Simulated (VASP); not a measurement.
# InGaP2 (P-4m2) in VASP: notebook

One crystal, InGaP2, is run at these levels: PBE, r2SCAN; tasks: single point.

Program: VASP 6.6.1. These are calculated values, not measurements. Logs are shortened: lines on timing, memory, paths and dates and some standing lists are left out, and cuts for length are marked.

## 1. The structure

It takes space group P-4m2 (No. 115, tetragonal). Conventional cell: a = 4.004 Å, b = 4.004 Å, c = 5.713 Å, α = 90.00°, β = 90.00°, γ = 90.00°. Ga (site symmetry -4m2) is surrounded by 4 P at 2.39 Å. P (site symmetry 2mm) is surrounded by 2 Ga at 2.39 Å and 2 In at 2.53 Å. In (site symmetry -4m2) is surrounded by 4 P at 2.53 Å.

The cell was built by a generator and needn't be a form met in nature.

## 2. Single point, PBE, non-collinear spin, zero start, spin-orbit coupling

Contents of INCAR:

```
SYSTEM = InGaP2
PREC = Accurate ; ENCUT = 520
EDIFF = 1E-6 ; ISMEAR = -1
SIGMA = 0.02 ; LREAL = .False.
LASPH = .True. ; NELM = 150
ALGO = Normal ; ISIF = 2
LWAVE = .False. ; LCHARG = .False.
MAGMOM = 0 0 0 0 0 0 0 0 0 0 0 0 ; LORBIT = 11
LSORBIT = .True. ; GGA_COMPAT = .False.
LORBMOM = .True. ; GGA = PE
NBANDS = 50
```

Contents of KPOINTS:

```
Automatic mesh
0
Gamma
  6 6 4
  0 0 0
```

Contents of POSCAR:

```
InGaP2
1.0
    4.0043304188      0.0000000000      0.0000000000
    0.0000000000      4.0043304188      0.0000000000
    0.0000000000      0.0000000000      5.7125961601
Ga P In
1 2 1
Direct
    0.0000000000      0.0000000000      0.0000000000
    0.0000000000      0.5000000000      0.2286480619
    0.5000000000      0.0000000000      0.7713519381
    0.5000000000      0.5000000000      0.5000000000
```

Potentials or basis: VASP PAW PBE potentials, release 64 (Ga_d, P, In_d).

Launch:

```bash
cat potpaw_PBE.64/Ga_d/POTCAR potpaw_PBE.64/P/POTCAR potpaw_PBE.64/In_d/POTCAR > POTCAR
mpirun -np 1 vasp_ncl > vasp.out
```

OUTCAR:

```text
SYSTEM = InGaP2
   PREC = Accurate
   ENCUT = 520
   EDIFF = 1E-6
   ISMEAR = -1
   LREAL = .False.
   LASPH = .True.
   NELM = 150
   ISIF = 2
   LORBIT = 11
   LSORBIT = .True.
   GGA = PE

 ion  position               nearest neighbor table
   1  0.000  0.000  0.000-   2 2.39   3 2.39   2 2.39   3 2.39
   2  0.000  0.500  0.229-   1 2.39   1 2.39   4 2.53   4 2.53
   3  0.500  0.000  0.771-   1 2.39   1 2.39   4 2.53   4 2.53
   4  0.500  0.500  0.500-   2 2.53   3 2.53   3 2.53   2 2.53

  LATTYP: Found a simple tetragonal cell.
 ALAT       =     4.0043304188
 C/A-ratio  =     1.4266045912

  Lattice vectors:

 A1 = (   4.0043304188,   0.0000000000,   0.0000000000)
 A2 = (   0.0000000000,   4.0043304188,   0.0000000000)
 A3 = (   0.0000000000,   0.0000000000,   5.7125961601)

Analysis of symmetry for initial positions (statically):
=====================================================================
 Subroutine PRICEL returns:
 Original cell was already a primitive cell.

 Routine SETGRP: Setting up the symmetry group for a
 simple tetragonal supercell.

 Subroutine GETGRP returns: Found  8 space group operations
 (whereof  8 operations were pure point group operations)
 out of a pool of 16 trial point group operations.

The static configuration has the point symmetry D_2d.

Analysis of symmetry for dynamics (positions and initial velocities):
=====================================================================
 Subroutine PRICEL returns:
 Original cell was already a primitive cell.

 Routine SETGRP: Setting up the symmetry group for a
 simple tetragonal supercell.

 Subroutine GETGRP returns: Found  8 space group operations
 (whereof  8 operations were pure point group operations)
 out of a pool of 16 trial point group operations.

The dynamic configuration has the point symmetry D_2d.

Analysis of structural, dynamic, and magnetic symmetry:
=====================================================================
 Subroutine PRICEL returns:
 Original cell was already a primitive cell.

 Routine SETGRP: Setting up the symmetry group for a
 simple tetragonal supercell.

 Subroutine GETGRP returns: Found  8 space group operations
 (whereof  8 operations were pure point group operations)
 out of a pool of 16 trial point group operations.

The overall configuration has the point symmetry D_2d.

 Subroutine INISYM returns: Found  8 space group operations
 (whereof  8 operations are pure point group operations),
 and found     1 'primitive' translations

----------------------------------------------------------------------------------------

[... 1411 lines left out ...]
    total drift:                                0.000000      0.000000      0.000000

  FREE ENERGIE OF THE ION-ELECTRON SYSTEM (eV)
  ---------------------------------------------------
  free  energy   TOTEN  =       -17.4522380216 eV

  energy  without entropy=      -17.4522380216  energy(sigma->0) =      -17.45223802

 orbital moment (x)

 # of ion     p       d       tot
 ----------------------------------------
  1         0.000   0.000   0.000
  2         0.000   0.000   0.000
  3         0.000   0.000   0.000
  4         0.000  -0.000  -0.000
 ----------------------------------------
            0.000  -0.000   0.000

 orbital moment (y)

 # of ion     p       d       tot
 ----------------------------------------
  1        -0.000   0.000   0.000
  2        -0.000   0.000  -0.000
  3         0.000   0.000   0.000
  4        -0.000   0.000  -0.000
 ----------------------------------------
           -0.000   0.000  -0.000

 orbital moment (z)

 # of ion     p       d       tot
 ----------------------------------------
  1         0.000   0.000   0.000
  2         0.000   0.000   0.000
  3         0.000   0.000   0.000
  4         0.000   0.000   0.000
 ----------------------------------------
            0.000   0.000   0.000

 Spin-Orbit-Coupling matrix elements

 Ion:    1  E_soc:     -0.0113117
 l=   1
     0.0000000    -0.0010396    -0.0010519
    -0.0010396     0.0000000    -0.0010396
    -0.0010519    -0.0010396     0.0000000
 l=   2
     0.0000000    -0.0001679     0.0000000    -0.0001679    -0.0006701
    -0.0001679     0.0000000    -0.0005052    -0.0001690    -0.0001697
     0.0000000    -0.0005052     0.0000000    -0.0005052     0.0000000
    -0.0001679    -0.0001690    -0.0005052     0.0000000    -0.0001697
    -0.0006701    -0.0001697     0.0000000    -0.0001697     0.0000000
 l=   3
     0.0000000     0.0000000     0.0000000     0.0000000     0.0000000     0.0000000     0.0000000
     0.0000000     0.0000000     0.0000000     0.0000000     0.0000000     0.0000000     0.0000000
     0.0000000     0.0000000     0.0000000     0.0000000     0.0000000     0.0000000     0.0000000
     0.0000000     0.0000000     0.0000000     0.0000000     0.0000000     0.0000000     0.0000000
[... 49 lines left out ...]
 l=   2
     0.0000000    -0.0012958     0.0000000    -0.0012958    -0.0051831
    -0.0012958     0.0000000    -0.0038870    -0.0013523    -0.0013419
     0.0000000    -0.0038870     0.0000000    -0.0038870     0.0000000
    -0.0012958    -0.0013523    -0.0038870     0.0000000    -0.0013419
    -0.0051831    -0.0013419     0.0000000    -0.0013419     0.0000000
 l=   3
     0.0000000     0.0000000     0.0000000     0.0000000     0.0000000     0.0000000     0.0000000
     0.0000000     0.0000000     0.0000000     0.0000000     0.0000000     0.0000000     0.0000000
     0.0000000     0.0000000     0.0000000     0.0000000     0.0000000     0.0000000     0.0000000
     0.0000000     0.0000000     0.0000000     0.0000000     0.0000000     0.0000000     0.0000000
     0.0000000     0.0000000     0.0000000     0.0000000     0.0000000     0.0000000     0.0000000
     0.0000000     0.0000000     0.0000000     0.0000000     0.0000000     0.0000000     0.0000000
     0.0000000     0.0000000     0.0000000     0.0000000     0.0000000     0.0000000     0.0000000

 total charge

# of ion       s       p       d       tot
------------------------------------------
    1        0.856   0.793  10.008  11.657
    2        1.026   1.502   0.000   2.528
    3        1.026   1.502   0.000   2.528
    4        0.830   0.790   9.899  11.519
--------------------------------------------------
tot          3.739   4.587  19.907  28.233

 magnetization (x)

# of ion       s       p       d       tot
------------------------------------------
    1        0.000   0.000   0.000   0.000
    2        0.000   0.000   0.000   0.000
    3        0.000   0.000   0.000   0.000
    4        0.000   0.000   0.000   0.000
--------------------------------------------------
tot          0.000   0.000   0.000   0.000

 magnetization (y)

# of ion       s       p       d       tot
------------------------------------------
    1       -0.000   0.000   0.000  -0.000
    2        0.000   0.000   0.000   0.000
    3       -0.000  -0.000   0.000  -0.000
    4        0.000   0.000   0.000   0.000
--------------------------------------------------
tot         -0.000   0.000   0.000   0.000

 magnetization (z)

# of ion       s       p       d       tot
------------------------------------------
    1        0.000  -0.000  -0.000  -0.000
    2        0.000   0.000   0.000   0.000
    3        0.000   0.000   0.000   0.000
    4        0.000  -0.000   0.000  -0.000
--------------------------------------------------
tot          0.000  -0.000   0.000   0.000
```

stdout:

```text
POSCAR found type information on POSCAR GaP In
 POSCAR found :  3 types and       4 ions
 scaLAPACK will be used
 LDA part: xc-table for (Slater+PW92), standard interpolation
 POSCAR, INCAR and KPOINTS ok, starting setup
 FFT: planning ... GRIDC
 FFT: planning ... GRID_SOFT
 FFT: planning ... GRID
 WAVECAR not read
 entering main loop
```

Wall time 6.4 min (1 thread of Intel Xeon Platinum 8559C (Emerald Rapids), shared host); peak memory 0.47 GiB.

Results:

* Free energy: -17.4522 eV
* Pressure: 1.9 GPa
* Largest force: 0.018 eV/Å
* Net moment: 0.00 μB per cell
* Valence electrons inside the program's atomic spheres: Ga 11.66; P 2.53; In 11.52

Forces on the atoms (eV/Å):
```
Ga   0.000  0.000  0.000
P    0.000  0.000  0.018
P    0.000  0.000 -0.018
In   0.000  0.000  0.000
```

Moments on the atoms (μB; x, y, z):
```
Ga  0.00 0.00 0.00
P   0.00 0.00 0.00
P   0.00 0.00 0.00
In  0.00 0.00 0.00
```

## 3. Single point, r2SCAN

POSCAR is that of step 2.

Contents of INCAR.step1:

```
ALGO = Normal
EDIFF = 1E-4
ENCUT = 520
GGA = PE
ISMEAR = 0
LASPH = True
LCHARG = False
LREAL = False
LWAVE = True
NBANDS = 26
NELM = 100
PREC = Accurate
SIGMA = 0.01
```

Contents of INCAR.step2:

```
ALGO = Normal
EDIFF = 1E-6
ENCUT = 520
ISIF = 2
ISMEAR = 0
ISTART = 1
LASPH = True
LCHARG = False
LMIXTAU = True
LREAL = False
LWAVE = False
METAGGA = R2SCAN
NBANDS = 26
NELM = 100
PREC = Accurate
SIGMA = 0.01
```

Contents of KPOINTS:

```
k-points
0
Gamma
  6 6 4
```

Potentials or basis: VASP PAW PBE potentials, release 64 (Ga_d, P, In_d).

Launch:

```bash
cat potpaw_PBE.64/Ga_d/POTCAR potpaw_PBE.64/P/POTCAR potpaw_PBE.64/In_d/POTCAR > POTCAR
cp INCAR.step1 INCAR
mpirun -np 1 vasp_std > vasp.out
cp INCAR.step2 INCAR
mpirun -np 1 vasp_std > vasp.out
```

Wall time 3.4 min (1 thread of Intel Xeon Platinum 8559C (Emerald Rapids), shared host); peak memory 0.24 GiB.

It converged, with:

* Free energy: -53.6401 eV
* Pressure: -0.1 GPa
* Largest force: 0.010 eV/Å
* Band gap on the k mesh: 1.35 eV, direct

Forces on the atoms (eV/Å):
```
Ga   0.000  0.000  0.000
P    0.000  0.000  0.010
P    0.000  0.000 -0.010
In   0.000  0.000  0.000
```

Levels at points of the mesh, in eV from the valence-band top:
```
           k point  band 15  band 16  band 17  band 18  band 19  band 20  band 21  band 22
(0.00, 0.00, 0.00)    -2.67    -0.19     0.00     0.00     1.35     2.00     2.40     4.29
(0.50, 0.00, 0.00)    -3.37    -3.07    -1.54    -0.85     2.77     4.01     5.29     5.62
(0.50, 0.50, 0.00)    -2.81    -2.62    -2.62    -2.41     1.91     1.91     2.10     2.44
(0.00, 0.00, 0.50)    -2.01    -2.01    -1.24    -1.24     2.40     2.44     3.67     4.09
(0.50, 0.00, 0.50)    -1.51    -1.15    -1.12    -0.74     1.51     2.08     4.66     5.04
(0.50, 0.50, 0.50)    -3.42    -3.33    -3.26    -3.26     4.74     4.74     4.82     4.95
```

Caveat: the PAW data sets were made with another functional, which shifts forces and pressure a little; spin-orbit coupling is left out, which moves the levels of the heavy elements. A k mesh can miss the band edges.
